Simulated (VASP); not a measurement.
GeSe in VASP 6.6.1, single-point calculation

INCAR

```
NBANDS = 17
NSW = 0
ISIF = 2
LASPH = .TRUE.
GGA = PE
EDIFF = 1E-6
LWAVE = .FALSE.
ISMEAR = -1
NELM = 120
SIGMA = 0.02
PREC = Accurate
ENCUT = 520
IBRION = -1
LCHARG = .FALSE.
LREAL = .FALSE.
```

KPOINTS

```
KPOINTS created by Atomic Simulation Environment
0
Gamma
8 8 8
0 0 0
```

POSCAR

```
Ge Se
 1.0000000000000000
     0.0000000000000000    2.8108905653999998    2.8952172824000000
     2.8108905653999998    0.0000000000000000    2.8952172824000000
     2.8108905653999998    2.8108905653999998    0.0000000000000000
 Ge  Se
   1   1
Cartesian
  0.0000000000000000  0.0000000000000000  0.0000000000000000
  2.8108905653999998  2.8108905653999998  2.8952172824000004
```

The recommended PBE PAW datasets give the neutral cell 20 valence electrons.

Command

```
mpirun -np 1 vasp_std
```

OSZICAR

```
N       E                     dE             d eps       ncg     rms          rms(c)
DAV:   1     0.116134592707E+03    0.11613E+03   -0.10049E+04  2165   0.239E+03
DAV:   2     0.576539544511E+01   -0.11037E+03   -0.10610E+03  2174   0.438E+02
DAV:   3    -0.819353206380E+01   -0.13959E+02   -0.13860E+02  2410   0.101E+02
DAV:   4    -0.853553002176E+01   -0.34200E+00   -0.34175E+00  2497   0.159E+01
DAV:   5    -0.853994791364E+01   -0.44179E-02   -0.44176E-02  2493   0.212E+00    0.295E+00
DAV:   6    -0.843219640149E+01    0.10775E+00   -0.29181E-01  2927   0.337E+00    0.179E+00
DAV:   7    -0.843369067774E+01   -0.14943E-02   -0.46221E-02  2314   0.106E+00    0.888E-01
DAV:   8    -0.843571761766E+01   -0.20269E-02   -0.59607E-03  2646   0.889E-01    0.107E-01
DAV:   9    -0.843560809518E+01    0.10952E-03   -0.85492E-04  2850   0.350E-01    0.392E-02
DAV:  10    -0.843565045959E+01   -0.42364E-04   -0.10295E-04  2421   0.733E-02    0.128E-02
DAV:  11    -0.843565246815E+01   -0.20086E-05   -0.20224E-05  2825   0.623E-02    0.247E-03
DAV:  12    -0.843565259616E+01   -0.12801E-06   -0.15346E-06  2259   0.140E-02
   1 F= -.84356526E+01 E0= -.84355272E+01  d E =-.250836E-03
```

Standard output (part)

```
POSCAR found type information on POSCAR GeSe
 POSCAR found :  2 types and       2 ions
 LDA part: xc-table for (Slater+PW92), standard interpolation
 POSCAR, INCAR and KPOINTS ok, starting setup
 WAVECAR not read
 entering main loop
```

From OUTCAR

```
k-points           NKPTS =     59   k-points in BZ     NKDIM =     59   number of bands    NBANDS=     17

   NELECT =      20.0000    total number of electrons

   dimension x,y,z NGX =    30 NGY =   30 NGZ =   30
   dimension x,y,z NGXF=    60 NGYF=   60 NGZF=   60

  energy-cutoff  :      520.00
  volume of cell :       45.75
      direct lattice vectors                 reciprocal lattice vectors
     0.000000000  2.810890565  2.895217282    -0.177879568  0.177879568  0.172698610
     2.810890565  0.000000000  2.895217282     0.177879568 -0.177879568  0.172698610
     2.810890565  2.810890565  0.000000000     0.177879568  0.177879568 -0.172698610

 k-points in reciprocal lattice and weights: KPOINTS created by Atomic Simulation Env
   0.00000000  0.00000000  0.00000000       0.002
   0.12500000  0.00000000  0.00000000       0.016
   0.25000000  0.00000000  0.00000000       0.016
   0.37500000  0.00000000  0.00000000       0.016
   0.50000000  0.00000000  0.00000000       0.008
   0.12500000  0.12500000  0.00000000       0.004
   0.25000000  0.12500000  0.00000000       0.016
   0.37500000  0.12500000  0.00000000       0.016
   ...

 E-fermi :   4.9534

 k-point     1 :       0.0000    0.0000    0.0000
  band No.  band energies     occupation
      1     -20.2646      2.00000
      2     -20.2594      2.00000
      3     -20.2594      2.00000
      4     -20.2527      2.00000
      5     -20.2507      2.00000
      6      -9.7670      2.00000
      7      -0.7215      2.00000
      8       2.5500      2.00000
      9       2.5500      2.00000
     10       2.8956      2.00000
     11       8.3688      0.00000
     12       9.1377      0.00000
     13       9.1377      0.00000
     14      10.7808      0.00000
     15      11.0444      0.00000
     16      11.0444      0.00000
     17      12.9016      0.00000

 k-point     2 :       0.1250    0.0000    0.0000
  band No.  band energies     occupation
      1     -20.2647      2.00000
      2     -20.2592      2.00000
      3     -20.2590      2.00000
      4     -20.2530      2.00000
      5     -20.2502      2.00000
      6      -9.6203      2.00000
      7      -1.3897      2.00000
      8       2.5792      2.00000
      9       2.7394      2.00000
     10       3.1241      2.00000
     11       7.6859      0.00000
     12       8.3406      0.00000
     13       8.3758      0.00000
     14      10.9425      0.00000
     15      11.3069      0.00000
     16      11.4293      0.00000
     17      13.9494      0.00000

 k-point     3 :       0.2500    0.0000    0.0000
  band No.  band energies     occupation
      1     -20.2652      2.00000
      2     -20.2587      2.00000
      3     -20.2583      2.00000
      4     -20.2534      2.00000
      5     -20.2491      2.00000
      6      -9.2110      2.00000
      7      -2.6985      2.00000
      8       2.6805      2.00000
      9       2.7822      2.00000
     10       3.7625      2.00000
     11       6.5465      0.00000
     12       7.0443      0.00000
     13       7.0952      0.00000
     14      11.4548      0.00000
     15      12.4579      0.00000
     16      12.5089      0.00000
     17      16.1528      0.00000

 ...

  Total        0.2665418      0.2665418     -0.8439986      0.0000000      0.0000000     -0.0000000
  in kB        9.3341960      9.3341960    -29.5565194      0.0000000      0.0000000     -0.0000000
  external PRESSURE =      -3.6293758 kB  Pullay stress =       0.0000000 kB

 POSITION                                       TOTAL-FORCE (eV/Angst)
 -----------------------------------------------------------------------------------
      0.00000      0.00000      0.00000        -0.000000     -0.000000     -0.000000
      2.81089      2.81089      2.89522         0.000000      0.000000      0.000000
 -----------------------------------------------------------------------------------
    total drift:                               -0.000000      0.000000      0.000000

  FREE ENERGIE OF THE ION-ELECTRON SYSTEM (eV)
  ---------------------------------------------------
  free  energy   TOTEN  =        -8.4356525962 eV

  energy  without entropy=       -8.4354017605  energy(sigma->0) =       -8.43552718
```

It converged. Results: gap between bands v and c on the k mesh 0.07 eV; least direct gap on the k mesh 0.07 eV; pressure -0.4 GPa. Band v is the last that the valence electrons fill when counted band by band, and c is the next.

On sound settings PBE gives a gap of 0.07 eV on its mesh and a pressure of -0.3 GPa for the intended cell.

The run took about 38 s on one core of a shared host (Intel Xeon Platinum 8488C) and held 0.2 GiB at most.
